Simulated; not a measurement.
Level of theory: DFT PBE, scalar-relativistic, plane waves, PAW. All cells share a 420 eV cutoff and Γ-centred k meshes spaced about 0.3 Å⁻¹ or finer (0.25 for metals, 2π included). No spin polarisation in the final relaxations.

Temperature and zero-point effects are left out. All come from trial cells, and lower structures may exist.

Question: Order these relaxed structures of Sn4H by energy, lowest first, with the energy over the lowest of them.
1.

```xyz
10
Lattice="4.7160 0.0000 0.0000 -2.3580 4.0842 0.0000 0.0000 0.0000 16.4883" Properties=species:S:1:pos:R:3 pbc="T T T"
Sn    0.0000    0.0000    1.4366
Sn    0.0000    0.0000   15.0516
Sn    2.3580    1.3614   14.0988
Sn    2.3580    1.3614   11.2294
Sn    2.3580    1.3614    6.1490
Sn    0.0000    2.7228   10.3393
Sn    0.0000    2.7228    2.3895
Sn    0.0000    2.7228    5.2589
H     2.3580    1.3614    7.8984
H     0.0000    2.7228    8.5899
```

2.

```xyz
5
Lattice="-3.0682 3.0682 3.4046 3.0682 -3.0682 3.4046 3.0682 3.0682 -3.4046" Properties=species:S:1:pos:R:3 pbc="T T T"
Sn    0.0000    0.0000    1.5059
Sn    0.0000    0.0000    5.3033
Sn    0.0000    3.0682    1.7023
Sn    3.0682    0.0000    1.7023
H     0.0000    0.0000    3.4046
```

3.

```xyz
5
Lattice="4.2838 0.0000 0.0000 0.0000 4.2838 0.0000 0.0000 0.0000 7.4532" Properties=species:S:1:pos:R:3 pbc="T T T"
Sn    0.0000    0.0000    1.7963
Sn    0.0000    0.0000    5.6569
Sn    2.1419    2.1419    1.4644
Sn    2.1419    2.1419    5.9888
H     0.0000    0.0000    3.7266
```

4.

```xyz
5
Lattice="-2.2440 2.2440 6.1238 2.2440 -2.2440 6.1238 2.2440 2.2440 -6.1238" Properties=species:S:1:pos:R:3 pbc="T T T"
Sn    0.0000    2.2440    3.0619
Sn    2.2440    0.0000    3.0619
Sn    0.0000    2.2440    0.0000
Sn    2.2440    0.0000    0.0000
H     0.0000    0.0000    0.0000
```

Answer: 1 (0 meV/atom), 3 (81 meV/atom), 2 (127 meV/atom), 4 (152 meV/atom). Forms: 1 P-3m1; 3 P4/mmm; 2 I4/mmm; 4 I4/mmm. Counting Sn atoms around H (those within 1.25 times the shortest such distance or 1.15 times the sum of covalent radii, 1.27 where that leaves under three): cell 1 has H 1; cell 3 has H 2; cell 2 has H 2; cell 4 has H 4. Even the lowest lies +0.09 eV/atom against the elements.

Weakly bound directions are ill-defined at this level, which has no dispersion term (P-3m1), and this can change margins and order among such cells. With hydrogen, zero-point motion can shift such differences by 10 meV/atom or more. A magnetic state wasn't ruled out in cells without spin, among them P4/mmm, I4/mmm at 25.6 Å³/atom, I4/mmm at 24.7 Å³/atom. Cells relaxed within their symmetry can be saddle points. Some candidate types were left out of the draw beforehand, so a known form may be missing.

Run times: 8 of the runs behind this (PBE cell relaxation; inputs of 5 to 10 atoms) took 14 s to 6.5 min of wall time each (median 33 s), on one thread of Intel Xeon 6975P-C (Granite Rapids). Launch command: `dft run input.yaml --threads 1 --pin off --max-ram 2560MiB --backend cpu --events-out ev --progress --plain --runs-dir out`. The hosts were shared, so the times are rough. The program was a development build.
